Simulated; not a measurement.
# LaI2 (MoSi2 type): exact exchange against the cheap answer (a further series)

Aim: see how the gap and pressure of LaI2 (MoSi2 type) move with the amount and range of exact exchange, and what each run costs.

Method: DFT at several levels, plane waves, PAW.

2 further runs of the same task are left out: 1 that didn't finish, 1 set aside as unsound or not needed.

### 1 The structure to begin with

The structure is tetragonal, space group I4/mmm (No. 139). Conventional cell: a = 3.915 Å, b = 3.915 Å, c = 14.023 Å, α = 90.00°, β = 90.00°, γ = 90.00°. La (site symmetry 4/mmm) is surrounded by 8 I at 3.35 Å. I (site symmetry 4mm) is surrounded by 4 La at 3.35 Å.

Coordinates:

```
La I
1.0
    -1.95732    1.95732    7.01127
     1.95732   -1.95732    7.01127
     1.95732    1.95732   -7.01127
La I
1 2
Cartesian
  0.0000 0.0000 0.0000
  0.0000 0.0000 5.1254
  0.0000 0.0000 8.8971
```

An earlier run on this cell at PBE gave 1.32 GPa at 35.815 Å³/atom (8×8×8 mesh), no gap.

The cell stays fixed from here on.

Levels to run, all on a 6×6×6 mesh: HSE06 form (fraction 0.15, screening 0.5 Å⁻¹); HSE06 form (fraction 0.45, screening 0.5 Å⁻¹); PBE0 form (fraction 0.35). Hardware: 4 threads of Arm Neoverse V1, shared host.

An earlier series ran PBE on this mesh: volume 35.815 Å³/atom, pressure 1.44 GPa, no gap.

### 2 HSE06 form (fraction 0.15, screening 0.5 Å⁻¹)

input.yaml reads:

```yaml
crystal:
  lattice:
    - [-1.9573229482, 1.9573229482, 7.011265169]
    - [1.9573229482, -1.9573229482, 7.011265169]
    - [1.9573229482, 1.9573229482, -7.011265169]
  atoms:
    - { symbol: La, position: [0.0, 0.0, 0.0] }
    - { symbol: I, position: [0.365510896, 0.365510896, 0.0] }
    - { symbol: I, position: [0.634489104, 0.634489104, 0.0] }
basis:
  ecutwfc: 420
  ecutrho_ratio: 4
kpoints:
  mp_grid: { grid: [6, 6, 6] }
hamiltonian:
  xc: { preset: hse06, exx: { coeff: 0.15, omega: 0.5 } }
scf:
  occupations: { method: gaussian, width: 0.05 }
  n_extra_bands: 10
output:
  forces: true
  stress: true
  eigenvalues: true
  populations: true
  hubbard: { sites: [{ species: La, l: f }] }
  dos: { projected: true, de: 0.02 }
```

Started as:

```bash
$ dft run input.yaml --threads 4 --pin off --max-ram 6144MiB --backend cpu --events-out ev --progress --plain --runs-dir out
```

Log:

```text
Warning: output.stress: scf.convergence.dr2_threshold = 1e-7 eV (the SCF's general default) is looser than the 3e-10 eV advised for a printed stress (1e-10 eV for each atom of the cell: 3). What an SCF threshold leaves in a stress goes as its square root, and in the free energy as the threshold itself, and one threshold admits the most on a small cell: of the crystals measured, under no hybrid functional and no lock of the moments, on runs that ended without the residual-converged pass, on stresses that held no estimate of that error, the worst erred by over 100 MPa in a component at 1e-7 eV an atom and by under 5 at 1e-10. Set scf.convergence.dr2_threshold to 3e-10 eV or tighter. The threshold is an SCF's pass mark: one that does not reach it within its budget of iterations ends unconverged, or closes short of it on a stop that the run arms, and scf.convergence.dr2_threshold's page says what that costs each kind of run
Warning: output.stress: scf.exx.energy_threshold = 1e-6 eV is looser than the 3e-8 eV advised for a stress under a hybrid functional (1e-8 eV for each atom of the cell: 3). Every SCF of the exchange loop can meet its threshold on dr2 while the loop round them stops early: no threshold on dr2 bounds what that leaves in the stress. Set scf.exx.energy_threshold to 3e-8 eV or tighter. The threshold is the loop's pass mark: a loop that does not reach it within its budget of cycles ends unconverged, and scf.exx.energy_threshold's page has the law
Warning: RAYON_NUM_THREADS=4 ignored (pool sized by the plan → 4); use --threads N
basis.fft_grid_basis auto: the FFT boxes are laid along the combinations [[1, 0, 1], [0, 1, 1], [0, 0, 1]] of the cell's own vectors, 3.915, 3.915 and 7.538 Å long. The dense box has 27×27×54 points. Along the cell's own vectors, as sized, it would have 54×54×54, 4.00 times as many. Of the 16 symmetry operations that the crystal satisfies within crystal.symmetry.tolerance (time reversal apart; of a slab, those that keep its plane) the dense box along the cell's own vectors carries 16, and the one as laid loses 12 of those. basis.fft_grid_basis: typed keeps the cell's own vectors: state it where this run's energies or levels are differenced outside the engine with another run's, or held beside a run that keeps those vectors.
La: projections on atomic orbitals take those of the free atom [Kr 4d10] 4f0 5s2 5p6 5d1 6s2, of charge +0.00 (hamiltonian.pseudopotentials.projection_atoms); the dataset's partial waves leave at most 1.9e-5 of an orbital's norm unspanned inside its sphere
scf.n_extra_bands = 10 over 23 filled bands (N_el = 45.0): the run solves 33 bands
Engine: dft, aarch64-unknown-linux-gnu
Pseudopotentials: kind: paw
Pseudopotential: La, paw, valence charge 11, recommended cutoff 420 eV (normal), La.paw
Pseudopotential: I, paw, valence charge 17, recommended cutoff 420 eV (normal), I.paw
Functional definition: unnamed
  parameter a_1 = 0.15
  parameter omega_1 = 0.5/angstrom
  exchange = pbe_x + (-a_1)*pbe_x_sr(omega_1) + a_1*exact_x_sr(omega_1)
  correlation = pbe_c
Crystal: 3 atoms, lattice volume = 107.444 Å³
Basis set: ecut = 420 eV, 2123 PW (Γ), FFT grids on a1+a3, a2+a3, a3, exchange–correlation on 54×54×108 points (8 copies of the dense FFT grid, shifted against one another)
Bands: 33, of which v1, the nominal top of the filled ones, is band 23 counted from 1 (22 counted from 0)
Symmetry: 16 space group operations
Space group: I4/mmm (ITA 139), of the structure as read, at distance tolerance 4.8e-5 Å
k-points: 30 of 216
Non-local potential: La, projectors of the file, l = 0: 3, l = 1: 2, l = 2: 2, l = 3: 3
Non-local potential: I, projectors of the file, l = 0: 2, l = 1: 2, l = 2: 2, l = 3: 2
PAW form: soft (Blöchl's): semilocal exchange-correlation on the pseudo side does not see the compensation charge
PAW frozen core: La, regenerated for the run's functional, and the local potential with it (the file was generated under x = pbe(κ = 0.804, μ = 0.2195149727645171), c = pbe(β = 0.06672455060314922))
PAW frozen core: I, regenerated for the run's functional, and the local potential with it (the file was generated under x = pbe(κ = 0.804, μ = 0.2195149727645171), c = pbe(β = 0.06672455060314922))
PAW one-centre angular grid: La, 590 points (default); XC on 96 Gauss nodes
PAW one-centre angular grid: I, 590 points (default); XC on 96 Gauss nodes
Initial density: superposition of atomic densities (neutral atoms: chi_scale 0, normalization atom), corrected by the library's trained network
Initial wavefunctions: pseudopotential atomic-orbital guess
Functional: x = pbe(κ = 0.804, μ = 0.2195149727645171), c = pbe(β = 0.06672455060314922), warm-up for x = pbe(κ = 0.804, μ = 0.2195149727645171) + 0.15 (exact − pbe) at short range (hse, ω = 0.5 Å⁻¹), c = pbe(β = 0.06672455060314922)
SCF iter   1: F=—  HF=-21280.145733 eV  |F-HF|=—  |Δ(HF+E_count)|=         —  Δρ=3.77e-3  dr2=5.77e-2  ethr=1.77e-3  ⟨swp⟩=5.7  Hψ=4039  notcnv=0
preconditioner: auto → Kerker (q_TF=auto, 2.360 Å⁻¹)  [metal: Δε(μ)=0.034 eV  Ē_g=7.723 eV  σ=0.050 eV  W_gap=0.36  n_scr=24 (ndim 8)  ℏωp=14.8 eV  f_vac=0.042  D(μ)=3.71/eV (n_scr^D=32)]
SCF iter   2: F=—  HF=-21280.141690 eV  |F-HF|=—  |Δ(HF+E_count)|=   4.04e-3  Δρ=2.52e-3  dr2=2.93e-2  ethr=1.28e-4  ⟨swp⟩=3.1  Hψ=2033  notcnv=0  defer=4
iter 3 solved again at ethr=2.32e-6 eV; its pass at ethr=6.52e-5 eV (dr2=1.04e-3 eV) is discarded
SCF iter   3: F=—  HF=-21280.137434 eV  |F-HF|=—  |Δ(HF+E_count)|=   4.26e-3  Δρ=7.21e-4  dr2=1.05e-3  ethr=2.32e-6  ⟨swp⟩=3.0  Hψ=4144  notcnv=0  defer=1
SCF iter   4: F=—  HF=-21280.137419 eV  |F-HF|=—  |Δ(HF+E_count)|=   1.42e-5  Δρ=2.91e-4  dr2=4.03e-4  ethr=2.32e-6  ⟨swp⟩=2.3  Hψ=1877  notcnv=0  defer=1
SCF iter   5: F=—  HF=-21280.137411 eV  |F-HF|=—  |Δ(HF+E_count)|=   8.14e-6  Δρ=1.11e-4  dr2=5.99e-5  ethr=8.95e-7  ⟨swp⟩=3.1  Hψ=1949  notcnv=0  defer=1
SCF iter   6: F=—  HF=-21280.137424 eV  |F-HF|=—  |Δ(HF+E_count)|=   1.27e-5  Δρ=5.49e-5  dr2=6.66e-6  ethr=1.33e-7  ⟨swp⟩=3.7  Hψ=1890  notcnv=0
SCF iter   7: F=—  HF=-21280.137428 eV  |F-HF|=—  |Δ(HF+E_count)|=   3.84e-6  Δρ=2.39e-5  dr2=8.00e-7  ethr=1.48e-8  ⟨swp⟩=4.0  Hψ=2419  notcnv=0
SCF iter   8: F=—  HF=-21280.137428 eV  |F-HF|=—  |Δ(HF+E_count)|=   1.22e-7  Δρ=6.90e-6  dr2=7.15e-8  ethr=1.78e-9  ⟨swp⟩=3.8  Hψ=2190  notcnv=0
SCF iter   9: F=—  HF=-21280.137428 eV  |F-HF|=—  |Δ(HF+E_count)|=   5.05e-8  Δρ=2.49e-6  dr2=1.18e-8  ethr=1.59e-10  ⟨swp⟩=4.1  Hψ=2103  notcnv=0
[... 2 lines left out ...]
SCF 1 converged in 11 iterations: F = -21280.137428 eV  dr2 = 1.54e-10
Initial density: handed on by an earlier stage of this run
Initial wavefunctions: those handed on with the density
Functional: x = pbe(κ = 0.804, μ = 0.2195149727645171) + 0.15 (exact − pbe) at short range (hse, ω = 0.5 Å⁻¹), c = pbe(β = 0.06672455060314922)
Exchange kernel: α = 0.1500, screened, ω = 0.5000 Å⁻¹, Wigner–Seitz truncation, v(0) = 180.9513 eV·Å³, q-mesh 6×6×6, nearest image of the exchange supercell L = 23.49 Å, pair-density grid 27×27×48, without the augmentation charges, whose exchange is taken in its separable form by FFT convolution over the k-point mesh (the finest that the files' search goes to), smooth part of the exact exchange by density-matrix convolution
Frozen-core exchange: fock
[... 2 lines left out ...]
preconditioner: auto → Kerker (q_TF=auto, 2.360 Å⁻¹)  [metal: Δε(μ)=0.035 eV  Ē_g=8.656 eV  σ=0.050 eV  W_gap=0.37  n_scr=24 (ndim 8)  ℏωp=14.7 eV  f_vac=0.034  D(μ)=3.65/eV (n_scr^D=32)]
[... 3 lines left out ...]
SCF iter   5: F=—  HF=-21288.349265 eV  |F-HF|=—  |Δ(HF+E_count)|=   3.03e-5  Δρ=7.06e-5  dr2=3.08e-5  ethr=3.31e-7  ⟨swp⟩=3.0  Hψ=1736  notcnv=0
SCF iter   6: F=—  HF=-21288.349266 eV  |F-HF|=—  |Δ(HF+E_count)|=   1.23e-6  Δρ=4.01e-5  dr2=6.87e-6  ethr=6.62e-8  ⟨swp⟩=3.9  Hψ=2104  notcnv=0
SCF iter   7: F=—  HF=-21288.349267 eV  |F-HF|=—  |Δ(HF+E_count)|=   3.92e-7  Δρ=1.74e-5  dr2=1.30e-6  ethr=1.32e-8  ⟨swp⟩=3.7  Hψ=2342  notcnv=0
SCF iter   8: F=—  HF=-21288.349278 eV  |F-HF|=—  |Δ(HF+E_count)|=   1.10e-5  Δρ=1.57e-5  dr2=1.41e-6  ethr=1.44e-9  ⟨swp⟩=5.0  Hψ=3273  notcnv=0
SCF iter   9: F=-21288.349277 eV  HF=-21288.349278 eV  |F-HF|=5.17e-8  |Δ(HF+E_count)|=   3.50e-7  Δρ=5.72e-6  dr2=9.74e-8  ethr=1.44e-9  ⟨swp⟩=3.7  Hψ=1905  notcnv=0
SCF 2 converged in 9 iterations: F = -21288.349277 eV  dr2 = 9.74e-8
  Residual-converged pass: ⟨swp⟩=4.0  Hψ=2532  notcnv=0  max |occ|·‖R‖ = 6.6e-6 eV (tolerance 6.7e-6 eV)  dr2=8.56e-8  dr2_onsite=2.35e-9  max |Δocc| = 3.1e-9
hybrid outer 1: dexx = +9.856e-4 eV, tail = 2.34e-6 eV
Exchange kernel: α = 0.1500, screened, ω = 0.5000 Å⁻¹, Wigner–Seitz truncation, v(0) = 180.9513 eV·Å³, q-mesh 6×6×6, nearest image of the exchange supercell L = 23.49 Å, pair-density grid 27×27×48, without the augmentation charges, whose exchange is taken in its separable form by FFT convolution over the k-point mesh (the finest that the files' search goes to), smooth part of the exact exchange by density-matrix convolution
Frozen-core exchange: fock
SCF iter   1: F=—  HF=-21288.349224 eV  |F-HF|=—  |Δ(HF+E_count)|=         —  Δρ=1.03e-5  dr2=4.16e-7  ethr=2.60e-8  ⟨swp⟩=7.0  Hψ=2861  notcnv=0
preconditioner: auto → Kerker (q_TF=auto, 2.360 Å⁻¹)  [metal: Δε(μ)=0.034 eV  Ē_g=8.424 eV  σ=0.050 eV  W_gap=0.36  n_scr=24 (ndim 8)  ℏωp=14.8 eV  f_vac=0.036  D(μ)=3.68/eV (n_scr^D=32)]
SCF iter   2: F=—  HF=-21288.349224 eV  |F-HF|=—  |Δ(HF+E_count)|=   6.23e-8  Δρ=6.01e-6  dr2=7.95e-8  ethr=9.13e-10  ⟨swp⟩=3.3  Hψ=1916  notcnv=0
SCF iter   3: F=—  HF=-21288.349224 eV  |F-HF|=—  |Δ(HF+E_count)|=   1.40e-8  Δρ=1.88e-6  dr2=8.85e-9  ethr=1.65e-10  ⟨swp⟩=4.2  Hψ=2018  notcnv=0
SCF iter   4: F=—  HF=-21288.349224 eV  |F-HF|=—  |Δ(HF+E_count)|=   2.04e-8  Δρ=8.44e-7  dr2=9.90e-10  ethr=1.68e-11  ⟨swp⟩=5.3  Hψ=2849  notcnv=0  defer=3
SCF iter   5: F=-21288.349224 eV  HF=-21288.349224 eV  |F-HF|=7.28e-12  |Δ(HF+E_count)|=  9.46e-11  Δρ=2.97e-7  dr2=1.95e-10  ethr=2.11e-12  ⟨swp⟩=3.0  Hψ=1767  notcnv=0
SCF 3 converged in 5 iterations: F = -21288.349224 eV  dr2 = 1.95e-10
  Residual-converged pass: ⟨swp⟩=4.0  Hψ=2563  notcnv=0  max |occ|·‖R‖ = 2.7e-7 eV (tolerance 2.7e-7 eV)  dr2=1.93e-10  dr2_onsite=2.31e-12  max |Δocc| = 4.7e-12
hybrid outer 2: dexx = +2.068e-8 eV, tail = 6.20e-10 eV, Δε = 7.31e-4 eV (about 1.61e-5 eV left of the loop's levels), ΔF = 1.19e-3 eV/Å (tail 2.60e-4)
hybrid SCF converged: 2 outer / 14 inner (+11 warm-up), last move |dexx| = 2.07e-8 eV, tail = 6.20e-10 eV
Stability not checked: this state was not tested for a lower state beside it, because the functional holds exact exchange (a hybrid, or Hartree-Fock), whose exchange loop this test does not read (fock_operator; see scf.lower_state_search)
Free energy (F): -21288.349224 eV
Frozen-core exchange: fock
Harris-Foulkes:  -21288.349224 eV  (|F-HF|=7.28e-12)
Internal energy: -21288.344622 eV  (E = F + TS)
E sigma→0 (E₀):  -21288.346923 eV
Entropy (-TS):   -0.004602 eV (-1.534 meV/atom)
Fermi energy:    10.136152 eV
--- Per-component energies (eV) ---
  E_band       = -787.651497
  E_kinetic    = 571.210106
  E_local      = -4172.693906  (includes V_loc(G=0)·N_el)
  E_nonlocal   = -87.525948
  E_hartree    = 2122.360399
  E_xc         = -360.864257
  E_vxc        = -367.003361  (∫ρ·V_xc dr)
  E_exx        = -59.661609  (= α·E_x^exact, valence–valence)
  E_paw        = -15032.840968  (= ΣΔE_a)
  E_vpaw       = -857.035546  (= ΣTr[D̂ρ^β])
  E_aug_tail   = 0.000019  (compensation charges beyond the density's cutoff)
  E_ewald      = -4267.767004
  E_core_change = -0.561454  (= ΣΔE_core)
  E_smearing   = -0.004602  (= −TS)
  E_closure    = -0.000000  (closes the sum)
  Σ components = -21288.349224   (vs F -21288.349224, Δ=0.00e0)
--- Forces (eV/Å), atoms counted from 1 ---
  atom   1  La     0.00000000     0.00000000     0.00000000
  atom   2  I     -0.00000000     0.00000000     0.03940201
  atom   3  I      0.00000000    -0.00000000    -0.03940201
  max |Σ_I F_I| component: 1.39e-17 eV/Å
--- Stress (GPa, compression-positive) ---
        1.316936       0.000000       0.000000
        0.000000       1.316936       0.000000
        0.000000      -0.000000       1.037626
  P = ⅓ Tr σ = 1.2238 GPa (12.238 kbar)
--- Band table (eV; the first three rows and the last of 30) ---
  k-point 0: bands = ["-37.5830", "-37.5829", "-37.5804", "-37.5804", "-37.5733", "-37.5733", "-37.5732", "-37.5732", "-37.5711", "-37.5692", "-24.8945", "-8.3476", "-7.7135", "-7.7135", "-5.0321", "-4.0801", "3.9037", "6.6057", "6.6057", "7.2251", "7.2251", "7.4022", "8.7337", "11.0027", "11.5250", "12.0018", "12.0018", "12.0477", "12.0782", "12.3264", "12.3811", "12.3811", "13.1067"]
  k-point 1: bands = ["-37.5833", "-37.5831", "-37.5796", "-37.5796", "-37.5735", "-37.5734", "-37.5733", "-37.5732", "-37.5708", "-37.5689", "-24.8716", "-8.2396", "-7.9617", "-7.8433", "-4.6442", "-4.1228", "4.3869", "5.8125", "5.9448", "6.4621", "6.4718", "7.2139", "9.9848", "11.0527", "11.8374", "11.8925", "11.9583", "12.0191", "12.0618", "12.3363", "12.4679", "12.7110", "12.7189"]
  k-point 2: bands = ["-37.5837", "-37.5837", "-37.5779", "-37.5779", "-37.5739", "-37.5736", "-37.5735", "-37.5732", "-37.5702", "-37.5683", "-24.8270", "-8.1918", "-8.0915", "-8.0682", "-4.2597", "-4.0391", "4.4226", "4.7115", "5.3619", "5.5685", "5.7222", "7.2008", "10.9562", "11.5569", "11.7564", "11.8046", "12.1381", "12.1402", "12.2186", "12.2523", "12.3713", "12.6118", "12.6777"]
  k-point 29: bands = ["-37.5830", "-37.5829", "-37.5804", "-37.5803", "-37.5736", "-37.5736", "-37.5728", "-37.5728", "-37.5711", "-37.5691", "-24.8945", "-8.3602", "-7.7136", "-7.7136", "-4.7837", "-4.3647", "4.9169", "5.8023", "6.8792", "6.8792", "6.9228", "6.9228", "8.7171", "10.5992", "11.5656", "11.9858", "11.9858", "12.0471", "12.1406", "12.3504", "12.3504", "13.1097", "13.8006"]
--- Löwdin populations: 3 sites ---
  site symbol       q [e]
     0     La     10.8068
     1      I     17.0487
     2      I     17.0487
  spilling = 0.002128 (of n_electrons = 45.000000)
--- Occupation matrices: 1 shell (Löwdin-built; ε = 2.00e-2, provisional) ---
  La0 f_4F: site group D4h (4/mmm)
  La0 f_4F -      Tr n = 0.0794  λ = 0.005 0.005 0.006 0.009 0.014 0.014 0.027  [7× z3 0.14 Eu(0.57)]
  Tr n, λ and their labels are of the run-group-symmetrised matrices; stabiliser: 32 of 32 elements of G0×{1,Θ} (closed), max defect 4.7e-17 at τ = 4.2e-3
```

Run time: 88 s. Hardware: 4 threads of Arm Neoverse V1, shared host; peak memory 4.6 GiB.

This gives: volume 35.815 Å³/atom, pressure 1.22 GPa, no gap.

The density of states, summed over windows 1 eV wide (Fermi level at zero):

| from | to | total | La 4f | I 5p | La 5d |
| --- | --- | --- | --- | --- | --- |
| -7 | -6 | 0.04 | 0.00 | 0.03 | 0.00 |
| -6 | -5 | 3.40 | 0.01 | 2.72 | 0.42 |
| -5 | -4 | 3.55 | 0.03 | 2.98 | 0.36 |
| -4 | -3 | 4.42 | 0.06 | 3.90 | 0.37 |
| -3 | -2 | 0.59 | 0.02 | 0.54 | 0.02 |
| -2 | -1 | 0.04 | 0.00 | 0.00 | 0.04 |
| -1 | 0 | 0.95 | 0.03 | 0.06 | 0.82 |
| 0 | 1 | 1.38 | 0.10 | 0.06 | 1.10 |
| 1 | 2 | 8.46 | 6.46 | 0.18 | 1.31 |

The projection uses the shells of the potentials' files: it has no valence p orbitals on La, so such weight is missing from the shares.

(Continued in part 2 of 3.)
